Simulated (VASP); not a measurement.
# AgI in VASP: one cell, several levels of theory

What does VASP give for AgI in the rocksalt structure, under -3.2 % biaxial strain in x and y, z held, the cell held fixed? Runs: PBE, r2SCAN. The results are then set beside those of the unnamed code for the same cell. This is a trial cell built on a prototype, not taken from a measured structure, and it needn't be the compound's ground state.

Code: VASP 6.6.1. PAW datasets, plane waves. Values at 0 K without nuclear motion; spin polarisation is off, and the phase may be a hypothetical one.

## 1. The structure to begin with

The cell comes from an earlier relaxation with r2SCAN in another program, then strained, with the atoms relaxed again.

Space group I4/mmm (No. 139), tetragonal; a = 4.194 Å, c = 6.125 Å in the conventional setting, 26.94 Å³ an atom. Near Ag stand 6 I at 2.97–3.06 Å; near I stand 6 Ag at 2.97–3.06 Å.

As a file:

```
CELL_PARAMETERS angstrom
0.00000 2.96578 3.06255
2.96578 0.00000 3.06255
2.96578 2.96578 0.00000
ATOMIC_POSITIONS crystal
Ag 0.00000 0.00000 0.00000
I 0.50000 0.50000 0.50000
```

## 2. PBE at this geometry

INCAR

```
ENCUT = 520.000000
SIGMA = 0.020000
EDIFF = 1.00e-07
GGA = PE
PREC = Accurate
IBRION = -1
ISIF = 2
ISMEAR = -1
NBANDS = 16
NELM = 120
NSW = 0
LASPH = .TRUE.
LCHARG = .FALSE.
LWAVE = .FALSE.
LREAL = .FALSE.
```

KPOINTS

```
KPOINTS created by Atomic Simulation Environment
0
Gamma
8 8 8
0 0 0
```

KPOINTS_OPT

```
special points
8
Reciprocal
0.0000000000 0.0000000000 0.0000000000 1
0.5000000000 0.0000000000 0.5000000000 1
0.6250000000 0.2500000000 0.6250000000 1
0.3750000000 0.3750000000 0.7500000000 1
0.5000000000 0.5000000000 0.5000000000 1
0.5000000000 0.2500000000 0.7500000000 1
0.0000000000 0.0000000000 0.5000000000 1
0.0000000000 0.5000000000 0.5000000000 1
```

POSCAR

```
Ag I
 1.0000000000000000
     0.0000000000000000    2.9657767613999999    3.0625534503999998
     2.9657767613999999    0.0000000000000000    3.0625534503999998
     2.9657767613999999    2.9657767613999999    0.0000000000000000
 Ag  I
   1   1
Cartesian
  0.0000000000000000  0.0000000000000000  0.0000000000000000
  2.9657767613999999  2.9657767613999999  3.0625534504000007
```

Potentials: the recommended PBE PAW datasets, 18 valence electrons in the neutral cell.

Command:

```sh
> mpirun -np 1 vasp_std
```

Standard output, without the iteration lines:

```text
POSCAR found type information on POSCAR AgI
 POSCAR found :  2 types and       2 ions
 LDA part: xc-table for (Slater+PW92), standard interpolation
 POSCAR, INCAR and KPOINTS ok, starting setup
 FFT: planning ... GRIDC
 FFT: planning ... GRID_SOFT
 FFT: planning ... GRID
 WAVECAR not read
 entering main loop
 Start KPOINTS_OPT (optional k-point list driver)
k-point batch [1-8\8]
```

OSZICAR:

```text
N       E                     dE             d eps       ncg     rms          rms(c)
DAV:   1     0.907997676156E+02    0.90800E+02   -0.79887E+03  1928   0.972E+02
DAV:   2    -0.166066576500E+01   -0.92460E+02   -0.85760E+02  2296   0.202E+02
DAV:   3    -0.461495016937E+01   -0.29543E+01   -0.29486E+01  2352   0.374E+01
DAV:   4    -0.464971326302E+01   -0.34763E-01   -0.34761E-01  2664   0.403E+00
DAV:   5    -0.465014961341E+01   -0.43635E-03   -0.43635E-03  2432   0.354E-01    0.620E+00
DAV:   6    -0.455349374928E+01    0.96656E-01   -0.23394E-01  2272   0.688E+00    0.446E+00
DAV:   7    -0.455172470298E+01    0.17690E-02   -0.40071E-02  2096   0.124E+00    0.169E+00
DAV:   8    -0.455160832049E+01    0.11638E-03   -0.25189E-03  2480   0.456E-01    0.325E-01
DAV:   9    -0.455163823373E+01   -0.29913E-04   -0.32180E-04  2312   0.202E-01    0.807E-02
DAV:  10    -0.455163867735E+01   -0.44362E-06   -0.18462E-05  2536   0.521E-02    0.224E-02
DAV:  11    -0.455164598070E+01   -0.73033E-05   -0.16777E-05  2240   0.342E-02    0.216E-02
DAV:  12    -0.455164528963E+01    0.69106E-06   -0.14571E-06  2104   0.118E-02    0.131E-02
DAV:  13    -0.455164522376E+01    0.65878E-07   -0.18503E-07  2336   0.258E-03
   1 F= -.45516452E+01 E0= -.45516450E+01  d E =-.537378E-06
       N       E                     dE             ncg
DAV:   1     0.269311114970E+04   -0.33519E+04      264
DAV:   2     0.198661563493E+04   -0.70650E+03      320
DAV:   3     0.196575722403E+04   -0.20858E+02      328
DAV:   4     0.196551124536E+04   -0.24598E+00      344
DAV:   5     0.196550745547E+04   -0.37899E-02      352
DAV:   6     0.196550733702E+04   -0.11845E-03      352
DAV:   7     0.196550733309E+04   -0.39256E-05      328
DAV:   8     0.196550733296E+04   -0.13310E-06      304
DAV:   9     0.196550733295E+04   -0.42460E-08      240
```

The lines after F= are the extra pass for the points of KPOINTS_OPT, at fixed density; their E is not a total energy.

Parts of OUTCAR:

```text
k-points           NKPTS =     59   k-points in BZ     NKDIM =     59   number of bands    NBANDS=     16

   NELECT =      18.0000    total number of electrons

   dimension x,y,z NGX =    32 NGY =   32 NGZ =   32
   dimension x,y,z NGXF=    64 NGYF=   64 NGZF=   64

  energy-cutoff  :      520.00
  volume of cell :       53.88
      direct lattice vectors                 reciprocal lattice vectors
     0.000000000  2.965776761  3.062553450    -0.168589897  0.168589897  0.163262457
     2.965776761  0.000000000  3.062553450     0.168589897 -0.168589897  0.163262457
     2.965776761  2.965776761  0.000000000     0.168589897  0.168589897 -0.163262457

 k-points in reciprocal lattice and weights: KPOINTS created by Atomic Simulation Env
   0.00000000  0.00000000  0.00000000       0.002
   0.12500000 -0.00000000  0.00000000       0.016
   0.25000000 -0.00000000  0.00000000       0.016
   0.37500000 -0.00000000  0.00000000       0.016
   0.50000000 -0.00000000  0.00000000       0.008
   0.12500000  0.12500000  0.00000000       0.004
   0.25000000  0.12500000  0.00000000       0.016
   0.37500000  0.12500000  0.00000000       0.016
[... 51 more k-points ...]

 E-fermi :   5.9627

 k-point     1 :       0.0000    0.0000    0.0000
  band No.  band energies     occupation
      1      -7.6762      2.00000
      2       2.1408      2.00000
      3       2.1569      2.00000
      4       2.1756      2.00000
      5       2.2307      2.00000
      6       2.2307      2.00000
      7       4.1141      2.00000
      8       4.1141      2.00000
      9       4.2313      2.00000
     10       6.7538      0.00000
     11      13.6829      0.00000
     12      13.7984      0.00000
     13      13.7984      0.00000
     14      14.7276      0.00000
     15      14.7299      0.00000
     16      15.4357      0.00000

 k-point     2 :       0.1250   -0.0000    0.0000
  band No.  band energies     occupation
      1      -7.5873      2.00000
      2       1.9258      2.00000
      3       1.9737      2.00000
      4       2.0682      2.00000
      5       2.2252      2.00000
      6       2.2571      2.00000
      7       3.4280      2.00000
      8       4.4114      2.00000
      9       4.4453      2.00000
     10       7.6585      0.00000
     11      12.6134      0.00000
     12      13.2840      0.00000
     13      13.5825      0.00000
     14      14.4265      0.00000
     15      14.6685      0.00000
     16      14.8947      0.00000

 k-point     3 :       0.2500   -0.0000    0.0000
  band No.  band energies     occupation
      1      -7.3558      2.00000
      2       1.3453      2.00000
      3       1.5364      2.00000
      4       1.6247      2.00000
      5       2.3126      2.00000
      6       2.3354      2.00000
      7       2.8647      2.00000
      8       4.9396      2.00000
      9       5.0065      2.00000
     10       8.8243      0.00000
     11      11.6447      0.00000
     12      12.1388      0.00000
     13      12.4031      0.00000
     14      14.6344      0.00000
     15      15.0732      0.00000
     16      15.1243      0.00000

 k-point     4 :       0.3750   -0.0000    0.0000
  band No.  band energies     occupation
      1      -7.0945      2.00000
      2       0.4705      2.00000
      3       1.2422      2.00000
      4       1.3397      2.00000
      5       2.4092      2.00000
      6       2.4169      2.00000
      7       2.8064      2.00000
      8       5.3767      2.00000
      9       5.5468      2.00000
     10       8.9873      0.00000
     11      11.0618      0.00000
     12      11.3850      0.00000
     13      11.8410      0.00000
     14      15.3141      0.00000
     15      16.1141      0.00000
     16      16.2631      0.00000

 k-point     5 :       0.5000   -0.0000    0.0000
  band No.  band energies     occupation
      1      -6.9750      2.00000
      2       0.1154      2.00000
      3       1.1366      2.00000
      4       1.2374      2.00000
      5       2.4506      2.00000
      6       2.4515      2.00000
      7       2.8180      2.00000
      8       5.5540      2.00000
      9       5.7729      1.99985
     10       8.8473      0.00000
     11      10.7331      0.00000
     12      10.9932      0.00000
     13      11.9627      0.00000
     14      16.3207      0.00000
     15      16.9417      0.00000
     16      17.1744      0.00000

 k-point     6 :       0.1250    0.1250    0.0000
  band No.  band energies     occupation
      1      -7.5700      2.00000
      2       1.7462      2.00000
      3       2.1262      2.00000
      4       2.1575      2.00000
      5       2.2121      2.00000
      6       2.2121      2.00000
      7       3.9524      2.00000
      8       4.0340      2.00000
      9       4.0340      2.00000
     10       7.9068      0.00000
     11      12.2861      0.00000
     12      12.7513      0.00000
     13      13.6659      0.00000
     14      13.6659      0.00000
     15      16.1530      0.00000
     16      16.2890      0.00000

 k-point     7 :       0.2500    0.1250    0.0000
  band No.  band energies     occupation
      1      -7.3993      2.00000
      2       1.3507      2.00000
      3       1.8713      2.00000
      4       1.9034      2.00000
      5       2.2403      2.00000
      6       2.3298      2.00000
      7       3.1068      2.00000
      8       4.2364      2.00000
      9       4.6601      2.00000
     10       8.8471      0.00000
     11      11.0562      0.00000
     12      12.2211      0.00000
     13      13.3327      0.00000
     14      14.1235      0.00000
     15      15.9724      0.00000
     16      16.1157      0.00000

 k-point     8 :       0.3750    0.1250    0.0000
  band No.  band energies     occupation
      1      -7.1530      2.00000
      2       0.8235      2.00000
      3       1.4117      2.00000
      4       1.4827      2.00000
      5       2.3302      2.00000
      6       2.4270      2.00000
      7       2.8173      2.00000
      8       4.7683      2.00000
      9       5.0255      2.00000
     10       9.2867      0.00000
     11      10.2681      0.00000
     12      12.4371      0.00000
     13      12.4428      0.00000
     14      14.7492      0.00000
     15      16.2630      0.00000
     16      16.7408      0.00000

[... the tables of k-points 9 to 59 left out ...]

  Total        1.3478076      1.3478076      0.8468734      0.0000000     -0.0000000      0.0000000
  in kB       40.0818638     40.0818638     25.1847987      0.0000000     -0.0000000      0.0000000
  external PRESSURE =      35.1161754 kB  Pullay stress =       0.0000000 kB

 POSITION                                       TOTAL-FORCE (eV/Angst)
 -----------------------------------------------------------------------------------
      0.00000      0.00000      0.00000        -0.000000      0.000000     -0.000000
      2.96578      2.96578      3.06255         0.000000     -0.000000      0.000000
 -----------------------------------------------------------------------------------
    total drift:                                0.000000     -0.000000     -0.000000

  FREE ENERGIE OF THE ION-ELECTRON SYSTEM (eV)
  ---------------------------------------------------
  free  energy   TOTEN  =        -4.5516452238 eV

  energy  without entropy=       -4.5516446864  energy(sigma->0) =       -4.55164496
```

Hardware: 1 MPI rank of Intel Xeon Platinum 8488C, shared host.

The levels at the points of KPOINTS_OPT are read from vasprun.xml.

Near the gap, in eV above the top of the last filled band v; c is the band after it:

| point | v−1 | v | c | c+1 |
| --- | --- | --- | --- | --- |
| Γ | -1.66 | -1.54 | 0.98 | 7.91 |
| X | -2.98 | -2.74 | 0.36 | 5.27 |
| U | -2.72 | -1.61 | 1.84 | 5.82 |
| K | -2.72 | -1.47 | 2.05 | 5.98 |
| L | -0.22 | 0.00 | 3.07 | 4.96 |
| W | -2.86 | -2.27 | 3.23 | 5.91 |

The PBE gap is 0.36 eV and indirect (L to X), with 2.52 eV as the least direct one. The pressure is 3.51 GPa; the forces vanish within 0.01 eV/Å.

(Part 1 of 2 ends here.)

Wall-clock times with 2 atoms in the input: PBE single point, 41 s; r2SCAN single point, 2 min. They ran on one MPI rank of Intel Xeon Platinum 8488C. The times give a sense of scale, and aren't a controlled comparison. The machines were shared, so the times are rough.
